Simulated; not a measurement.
Level of theory: DFT PBE, scalar-relativistic, plane waves, PAW. All cells share a 420 eV cutoff and Γ-centred k meshes spaced about 0.3 Å⁻¹ or finer (0.25 for metals, 2π included). No spin polarisation.

Relaxed structures of ZnS4, with energies over the first row. Coordination counts S atoms around Zn (those within 1.25 times the shortest such distance or 1.15 times the sum of covalent radii, 1.27 where that leaves under three; a plus sign parts nearer from farther groups).

```json
{"#": "1", "form": "P2/m", "sites": "Zn 1e; S 4o", "V (Å³/atom)": "24.3", "coordination": "Zn 4", "ΔE (meV/atom)": "0"}
{"#": "2", "form": "C2/m", "sites": "Zn 2a; S 4i, 4h", "V (Å³/atom)": "24.1", "coordination": "Zn 2+4", "ΔE (meV/atom)": "59"}
```

A further structure, relaxed alike:

```xyz
5
Lattice="3.2077 -2.4057 0.0000 3.2077 2.4057 0.0000 -2.2798 0.0000 7.1565" Properties=species:S:1:pos:R:3 pbc="T T T"
Zn    3.2077    2.2526    0.0000
S    -0.4567   -1.0495    5.8889
S     2.7965   -0.0720    4.2441
S     4.5922   -1.0495    1.2676
S     1.3390   -0.0720    2.9125
```

Q: Where does it fall in the ranking, and at what energy?

A: It is the lowest, 122 meV/atom below row 1, with space group C2 (No. 5) and 22.1 Å³/atom. Counting S atoms around Zn, this cell and row 1 both have Zn 4. This cell holds S–S units of three or more atoms (shortest 1.97 Å); row 1 holds S–S pairs (shortest 1.99 Å). Zn has 4 S at 2.39–2.41 Å; S on its first site has 1 S at 2.18 Å and 2 Zn at 2.39–2.41 Å; S on its second site has 1 S at 1.97 Å and 1 S at 2.18 Å.

Weakly bound directions are ill-defined at this level, which has no dispersion term (P2/m, C2/m), and this can change margins and order among such cells. With atoms moved at random, the further cell came back. Row 1 and row 2 had no clear such test and can be saddle points. Some structure types and database cells were kept out of the candidates from the start, so a known form may be missing.

Wall-clock times, where recorded: PBE cell relaxation (3 runs, 5 atoms), 1.8 to 6 min each on one thread; PBE phonon run, 8.3 min on 3 threads. They ran on Arm Neoverse V1. Launch command of the longest: `dft run input.yaml --threads 3 --pin off --max-ram 7680MiB --backend cpu --events-out ev --progress --plain --runs-dir out`. The times give a sense of scale, and aren't a controlled comparison. The hosts were shared with other jobs. The program was a development build.
